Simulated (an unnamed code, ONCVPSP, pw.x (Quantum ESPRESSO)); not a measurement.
## From atom to crystal: ONCV potential for tantalum (Ta)

| Quantity | Value |
| --- | --- |
| Element | Ta |
| Generator | ONCVPSP 4.0.1.1 (patched build) |
| Type | optimised norm-conserving Vanderbilt (ONCV) |
| Functional | PBEsol |
| Relativity | scalar-relativistic |
| Frozen core | [Kr] 4d10 4f14 |
| Valence charge | 13 |
| Reference configuration | 5s2 5p6 5d3 6s1 (charge +1) |
| Partial waves | 5s+6s: rc 2.05 bohr, ncon 3, nbas 6, qcut 7 1/bohr, 2 projectors; 5p: rc 1.45 bohr, ncon 4, nbas 7, qcut 6.7 1/bohr, 2 projectors, debl 3.9 Ha; 5d: rc 2.00 bohr, ncon 4, nbas 8, qcut 4.2 1/bohr, 2 projectors, debl 2 Ha |
| Local potential | polynomial inside 1.35 bohr (lpopt 1, dvloc0 4 Ha) |
| Core correction | Teter function, fcfact 6, rcfact 1.6 |

Atomic tests: cutoffs needed: 31 Ha and 65 Ha (the cutoffs (Ha) at which the residual kinetic energy of the hardest occupied pseudo-wave falls to 1 and 0.1 mHa per electron); ghost test: no bound ghost flagged; no localised positive-energy state flagged; largest excitation error: -37 meV (all-electron minus pseudo) for 5s2 5p6 5d2 6s0, out of 4 test configurations.

Crystal test: fcc Ta in pw.x 7.5, no spin, 14³ k-points, Fermi–Dirac smearing 0.01 Ry, cutoffs 150/600 Ry. The reference is all-electron LAPW (unnamed code) with the same functional, mesh and smearing; V0 and B0 come from Birch–Murnaghan fits to the pressures at five volumes. Errors are pseudo minus all-electron; Δ is the rms difference of the E(V) curves that follow from these fits, minima aligned, over ±6 % about the mean V0. Mesh and smearing are coarse, so the numbers serve the comparison and aren't converged zero-temperature values; the lattice is a test structure that the element need not adopt.

All-electron: a0 = 4.177 Å (V0 = 18.22 Å³/atom), B0 = 198.7 GPa.

Question: How far does the potential miss the all-electron equation of state?

Answer: mean pressure error (GPa): -2.66; a0 (Å): 4.158; a0 error (%): -0.46; B0 error (%): -0.1; Δ (meV/atom): 10.8.

| V (Å³/atom) | P all-electron (GPa) | P pseudo (GPa) |
| --- | --- | --- |
| 17.367 | 10.42 | 7.24 |
| 17.824 | 4.57 | 1.69 |
| 18.281 | -0.64 | -3.26 |
| 18.738 | -5.27 | -7.67 |
| 19.195 | -9.40 | -11.60 |

Question: At the middle volume, how do free energy and pressure move when the wave cutoff is lowered (ecutrho kept at four times it)?

Answer:

```json
{"cutoff (Ry)": "68", "shift of F (meV/atom)": "+151.9", "shift of P (GPa)": "-1.58"}
{"cutoff (Ry)": "90", "shift of F (meV/atom)": "+101.5", "shift of P (GPa)": "-0.20"}
{"cutoff (Ry)": "120", "shift of F (meV/atom)": "+33.4", "shift of P (GPa)": "-1.36"}
```

The run at the middle volume (104 k-points, 8 iterations) took about 40 s on one core of a shared host (Intel(R) Xeon(R) 6975P-C, 192 threads, 756 GiB, load 69).
